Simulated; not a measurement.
The elements of this relaxed trial crystal are hidden behind letters.

```
lattice vectors (Å)
   4.3983    0.0000    0.0000
   0.0000    4.3983    0.0000
   0.0000    0.0000   12.4214
fractional positions
X 0.5000 0.5000 0.5000
Z 0.0000 0.0000 0.7504
Z 0.5000 0.5000 0.0000
Z 0.0000 0.0000 0.2496
Q 0.5000 0.0000 0.6252
Q 0.0000 0.5000 0.8752
Q 0.5000 0.0000 0.1248
Q 0.0000 0.5000 0.3748
```

All numbers below come from DFT PBE, scalar-relativistic, plane waves, PAW. The final run on the 8-atom cell used 420 eV, a Γ-centred 8×8×4 mesh, 0.10 eV smearing and no spin polarisation.

```
Space group                              : P-4m2 (No. 115)
Conventional cell                        : a = 4.398 Å, c = 12.421 Å
Volume per atom                          : 30.04 Å³
Density                                  : 5.00 g/cm³
Formation energy                         : −0.17 eV/atom
Gap on the 8×8×4 mesh of the 8-atom cell : 0.05 eV by band count, less than the smearing, so the run treats it as a metal
```

Energies are uncorrected and count from the elements' standard states at the same level.

Q: X is a p-block element of period 3, Z is a p-block element of period 4 and Q is a p-block element of period 5. Which elements are they?

A: X = Al, Z = Ga, Q = Sb, so the formula is AlGa3Sb4. Density times volume gives a mean mass of 5.00 × 30.04/1.6605 = 90.5 u per atom, and this set has 90.4 u. Al has 4 Sb at 2.69 Å; Ga on a site of symmetry 2mm has 4 Sb at 2.69 Å; around Sb on its first site lie 2 Al at 2.69 Å and 2 Ga at 2.69 Å; 2 more sites not described. Other sets within the hints have nearly the same mass, so mass alone doesn't settle it; this one was computed.

These runs have no spin–orbit coupling, which can matter for Sb. Symmetry constrained the relaxation, so the result can be a saddle point.

Wall-clock times with 8 atoms in the input, where recorded: PBE single point, 21 s; PBE cell relaxation (2 runs), 2.2 to 6.2 min each. They ran on one thread of Intel Xeon Platinum 8259CL (Skylake/Cascade Lake). Launch command: `dft run input.yaml --threads 1 --pin off --max-ram 2560MiB --backend cpu --events-out ev --progress --plain --runs-dir out`. The times give a sense of scale, and aren't a controlled comparison. The hosts were shared, and the program was a development build.
